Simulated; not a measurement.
Hf started on a Mg site in rocksalt MgO, 64 atoms, charge +2

All numbers come from an electronic-structure code (PAW, plane waves, no spin–orbit coupling) at the single k point (¼, ¼, ¼) without its symmetry partners. The atoms were relaxed with PBEsol in a fixed cell; other functionals are single points on those atoms unless said otherwise. The valence top and gap of the host come from its small cell on a dense mesh, with the band extrema sought between the mesh points, lined up by the mean potential, PBEsol gap 4.62 eV, HSE06 gap 6.46 eV. The charge correction uses an assumed dielectric constant of 9.8.

Cell: a = 8.429 Å, b = 8.429 Å, c = 8.429 Å, α = 90.00°, β = 90.00°, γ = 90.00°.

Nearest atoms after relaxation, from the placed atom (for vacancies from the middle of the vacant sites): O at 2.08 Å, O at 2.08 Å, O at 2.08 Å, O at 2.08 Å, O at 2.08 Å, O at 2.08 Å, Mg at 3.06 Å, Mg at 3.06 Å.

Chemical potentials μ are those of reference phases of the elements at zero temperature by the same functional (the usual solids, diamond for C, grey Sn, and the molecules H2, N2, O2, F2, Cl2, Br2 and S8).

| functional | E(defect) − E(host) − Σ nμ + q·E_VBM (eV) | monopole (eV) | alignment (eV) | formation energy at E_F = VBM (eV) | moment (μB) | wall time, shared host |
| --- | --- | --- | --- | --- | --- | --- |
| PBEsol | -7.04 | 0.99 | 0.73 | -5.32 | 0 (no spin) | 13 s on NVIDIA H100 (relaxation) |

Estimate the formation energy and moment that HSE06 gives on these atoms.

-7.56 eV at E_F = VBM (-9.31 eV before the monopole term 0.99 eV and the alignment 0.76 eV), moment 0 (no spin).

How does the monopole term follow by hand for this cubic cell?

q²·α·e²/(4πε₀)/(2εL) with the Madelung constant α = 2.837 and e²/4πε₀ = 14.40 eV·Å: 4 × 2.837 × 14.40 / (2 × 9.8 × 8.429) = 0.99 eV.

HSE06 one-electron levels near the gap (the ten most localised at most), from the host's valence top, not corrected for the charge's images:

```tsv
level (eV)	spin	filling	atoms sharing it	element of the atom with most weight
-0.24	both	2.00	22.9	spread
-0.24	both	2.00	22.9	spread
-0.23	both	2.00	27.8	spread
0.06	both	2.00	29.8	spread
0.06	both	2.00	29.8	spread
```

All elements are taken at their own reference at once; growth conditions shift these energies, within the limits that competing phases set.

One k point and a cell of this size can leave errors of several tenths of an eV in such numbers.
